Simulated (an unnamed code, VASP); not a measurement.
One calculation of SiC, two programs

```xyz
6
Lattice="2.9472 0.0000 0.0000 -1.4736 2.5524 0.0000 0.0000 0.0000 6.4545" Properties=species:S:1:pos:R:3 pbc="T T T"
Si   -0.7368    1.2762    1.0758
Si    0.7368    1.2762    5.3788
Si    1.4736    0.0000    3.2273
C     0.7368    1.2762    2.1515
C     1.4736    0.0000    0.0000
C    -0.7368    1.2762    4.3030
```

Alike in both runs: task relaxation of cell and atoms; functional PBE; k mesh 6 × 6 × 4; occupations gaussian, width 0.1 eV; no spin polarisation.

|  | VASP | unnamed code |
| --- | --- | --- |
| version | VASP 6.6.1 | unnamed code |
| potentials or method | VASP PAW PBE potentials, release 64 (Si, C) | scalar-relativistic, plane waves, PAW |
| plane-wave cutoff (eV) | 600 | 420 |
| valence electrons in the cell | 24 | 24 |

VASP gave:

```
gap on the k mesh at the Fermi level, each at its own relaxed structure (eV) : 0.87
relaxed volume (Å³/atom)                                                     : 9.69
relaxed cell length with the largest relative difference (Å)                 : 3.084
energy change over the relaxation (meV/atom)                                 : -288
```

Task: What did the unnamed code give for the same quantities?

Result: gap on the k mesh at the Fermi level, each at its own relaxed structure (eV): 0.88; relaxed volume (Å³/atom): 9.70; relaxed cell length with the largest relative difference (Å): 3.086; energy change over the relaxation (meV/atom): -290.

Caveats: the volume moved by over 15 % (VASP). A k mesh can miss the band edges. Expect the measured gap to be larger: semilocal functionals such as PBE lack the derivative discontinuity.

Run times:

- unnamed code: 22 s of wall time on 1 thread of an Arm Neoverse V1, started by `dft run input.yaml --threads 1 --pin off --max-ram 2560MiB --backend cpu --events-out ev --progress --plain --runs-dir out`.

Each run was timed once on a host shared with other jobs, which can slow it. The unnamed code's time covers its whole relaxation, of 8 steps. The unnamed code was a development build.
